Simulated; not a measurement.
Computed with DFT PBE, scalar-relativistic, plane waves, PAW. Several structures of ZrSi₂ from a search were relaxed, and the powder pattern of one of them was computed from 10° to 70° in 2θ (λ = 1.5406 Å).

Cu Kα1 powder pattern (kinematic, no thermal factors).
2θ (°) (relative intensity): 11.95 (6), 24.04 (10), 24.80 (18), 27.01 (37), 30.18 (15), 34.88 (10), 36.40 (17), 38.95 (21), 39.01 (100), 44.15 (16), 49.22 (2), 49.25 (15), 49.42 (15), 55.53 (2), 55.54 (8), 55.68 (2), 55.92 (4), 56.06 (4), 57.07 (9), 59.01 (4), 61.69 (9), 62.77 (7), 62.91 (7), 64.64 (9), 67.24 (3), 68.27 (9)

Task: Which structure gives it?
A.

```
Zr Si
1.0
    -2.00525    3.03841    4.08404
     2.00525   -3.03841    4.08404
     2.00525    3.03841   -4.08404
Zr Si
2 4
Direct
  0.16603 0.41603 0.75000
  0.83397 0.58397 0.25000
  0.41194 0.85575 0.55619
  0.58806 0.14425 0.44381
  0.20045 0.14425 0.05619
  0.79955 0.85575 0.94381
```

B.

```
Zr Si
1.0
     1.84852   -7.39923    0.00000
     1.84852    7.39923    0.00000
     0.00000    0.00000    3.68553
Zr Si
2 4
Direct
  0.60535 0.39465 0.75000
  0.39465 0.60535 0.25000
  0.94700 0.05300 0.75000
  0.05300 0.94700 0.25000
  0.24998 0.75002 0.75000
  0.75002 0.24998 0.25000
```

C.

```
Zr Si
1.0
    -1.64345    1.64345    4.58673
     1.64345   -1.64345    4.58673
     1.64345    1.64345   -4.58673
Zr Si
1 2
Cartesian
  0.0000 0.0000 4.5867
  0.0000 0.0000 1.7417
  0.0000 0.0000 7.4318
```

Result: B. Its strongest line, at 2θ = 39.01°, has d = λ/(2 sin θ) = 2.307 Å and is the (1 3 1) reflection of the conventional Cmcm cell with a = 3.697 Å, b = 14.798 Å, c = 3.686 Å. The others have their strongest lines at 34.6° (Imma); 40.2° (I4/mmm). In energy it is the lowest of those shown.

These are computed cells and needn't be stable.

Cost: 3 of the runs behind this (PBE cell relaxation; inputs of 3 to 6 atoms) took 49 s to 1.7 min of wall time each, on one thread of Arm Neoverse V2. Launch command: `dft run input.yaml --threads 1 --pin off --max-ram 2560MiB --backend cpu --events-out ev --progress --plain --runs-dir out`. The hosts were shared with other jobs. The program was a development build.
